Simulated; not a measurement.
## Levels of theory on LaRu2Si2 (ThCr2Si2-type start)

The compound was started in one structure type and brought to zero pressure at each level (plane-wave PAW code unnamed, Gaussian smearing of 0.05 eV, scalar-relativistic unless SOC, spin–orbit coupling, is named).

Whether the compound forms in this structure isn't claimed.

The cell at PBE (neighbours within 15 % of each site's shortest distance, so a longer bond may be listed from one end only): Symmetry: I4/mmm, No. 139, tetragonal system. Conventional cell: a = 4.239 Å, b = 4.239 Å, c = 9.996 Å, α = 90.00°, β = 90.00°, γ = 90.00°. Around La (site symmetry 4/mmm) lie 8 Ru at 3.28 Å and 10 Si at 3.30 to 3.61 Å. Ru (site symmetry -4m2) has 4 Si at 2.39 Å as nearest neighbours. Around Si (site symmetry 4mm) lie 4 Ru at 2.39 Å.

```csv
level,cutoff (eV),k-mesh,final group,a (Å),c (Å),V (Å³/atom),gap (eV),B0 (GPa),E_f (eV/atom)
PBE,420,10×10×10,I4/mmm,4.239,9.996,17.96,metal,117,-0.87
```

**Question.** Predict the results of r²SCAN (500 eV, 10×10×10 mesh).

**Answer.** final group I4/mmm, a (Å) 4.228, c (Å) 9.999, V (Å³/atom) 17.88, gap (eV) metal, B0 (GPa) 117, E_f (eV/atom) -0.94.

Volumes against PBE: r²SCAN −0.5 %. The formation energy spans 0.07 eV/atom over the functionals (r²SCAN lowest, PBE highest); the spread holds the functional's effect on the elements as well as on the compound.

The heavy elements are treated without spin–orbit coupling. The PAW datasets were made for PBE. E_f is the formation energy from the elements run alike, at 0 K, without zero-point energy; it is good to about 0.01 eV/atom as a calculation.

All runs used the PAW datasets of the set soft_2.

Wall times with 5 atoms in the input, where recorded: PBE fixed-volume relaxation (7 runs), 20 to 26 s each; PBE single point, 31 s; r2SCAN fixed-volume relaxation (5 runs), 65 to 98 s each; r2SCAN single point, 87 s. They ran on 4 threads of Arm Neoverse N1 or Arm Neoverse V1. Launch command: `dft run input.yaml --threads 4 --pin off --max-ram 8192MiB --backend cpu --events-out ev --progress --plain --runs-dir out`. This isn't a like-for-like benchmark. The hosts were shared, and the program was a development build.
